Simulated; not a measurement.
Level of theory: DFT PBE, scalar-relativistic, plane waves, PAW. Cutoff 420 eV, Γ-centred meshes of about 0.25 Å⁻¹ or finer for metals and 0.3 Å⁻¹ for insulators (2π included), Gaussian smearing. No spin polarisation.

Structures of TaIn4, relaxed with PBE:

A.

```cif
data_structure
_symmetry_space_group_name_H-M 'P4/mcc'
_symmetry_Int_Tables_number 124
_cell_length_a 6.6798
_cell_length_b 6.6798
_cell_length_c 5.6197
_cell_angle_alpha 90.000
_cell_angle_beta 90.000
_cell_angle_gamma 90.000
_cell_volume 250.75
loop_
_atom_site_label
_atom_site_type_symbol
_atom_site_symmetry_multiplicity
_atom_site_Wyckoff_symbol
_atom_site_fract_x
_atom_site_fract_y
_atom_site_fract_z
_atom_site_occupancy
Ta1 Ta 2 a 0.00000 0.00000 0.25000 1
In1 In 8 m 0.33994 0.78726 0.50000 1
```

B.

```cif
data_structure
_symmetry_space_group_name_H-M 'P4/nmm:1'
_symmetry_Int_Tables_number 129
_cell_length_a 3.5449
_cell_length_b 3.5449
_cell_length_c 19.9570
_cell_angle_alpha 90.000
_cell_angle_beta 90.000
_cell_angle_gamma 90.000
_cell_volume 250.79
loop_
_atom_site_label
_atom_site_type_symbol
_atom_site_symmetry_multiplicity
_atom_site_Wyckoff_symbol
_atom_site_fract_x
_atom_site_fract_y
_atom_site_fract_z
_atom_site_occupancy
Ta1 Ta 2 c 0.00000 0.50000 0.96792 1
In1 In 2 c 0.00000 0.50000 0.55516 1
In2 In 2 c 0.00000 0.50000 0.11763 1
In3 In 2 c 0.00000 0.50000 0.78271 1
In4 In 2 c 0.50000 0.00000 0.66999 1
```

C.

```cif
data_structure
_symmetry_space_group_name_H-M 'Im-3m'
_symmetry_Int_Tables_number 229
_cell_length_a 6.5678
_cell_length_b 6.5678
_cell_length_c 6.5678
_cell_angle_alpha 90.000
_cell_angle_beta 90.000
_cell_angle_gamma 90.000
_cell_volume 283.31
loop_
_atom_site_label
_atom_site_type_symbol
_atom_site_symmetry_multiplicity
_atom_site_Wyckoff_symbol
_atom_site_fract_x
_atom_site_fract_y
_atom_site_fract_z
_atom_site_occupancy
Ta1 Ta 2 a 0.00000 0.00000 0.00000 1
In1 In 8 c 0.25000 0.75000 0.25000 1
```

With PBE the energies per atom relative to A are: B −158 meV, C −101 meV.

Question: Does r2SCAN, as single points on these cells at 500 eV, keep the order?

Answer: The order changes from B < C < A to C < B < A.

| cell | group | coarse PBE screen (meV/atom, to 10) | PBE, fine mesh (meV/atom) | r2SCAN at the PBE cell (meV/atom) | r2SCAN pressure (GPa) | gap PBE (eV) | gap r2SCAN (eV) |
| --- | --- | --- | --- | --- | --- | --- | --- |
| A | P4/mcc | 0 | 0 | 0 | -1.8 | 0.00 | 0.00 |
| B | P4/nmm | -150 | -158 | -128 | -2.0 | 0.00 | 0.00 |
| C | Im-3m | -90 | -101 | -149 | -1.7 | 0.00 | 0.00 |

Energies count from A, gaps are read on the mesh, and pressure is positive in compression.

Even the lowest cell shown lies +0.10 eV/atom against the elements' standard structures at this level. These runs have no spin–orbit coupling, which can matter for Ta. With atoms moved at random, B ended within 5 meV/atom of its own energy, in a cell of lower symmetry. Other cells relaxed within their symmetry can be saddle points.

Wall times, where recorded: r2SCAN single point (3 runs, 5 to 10 atoms), 17 to 91 s each on one thread; PBE cell relaxation (3 runs, 5 to 10 atoms), 17 s to 11 min each on one thread; PBE phonon run, 12 min on 3 threads. They ran on Arm Neoverse V2. Launch command of the longest: `dft run input.yaml --threads 3 --pin off --max-ram 7680MiB --backend cpu --events-out ev --progress --plain --runs-dir out`. The times give a sense of scale, and aren't a controlled comparison. The hosts were shared, and the program was a development build.
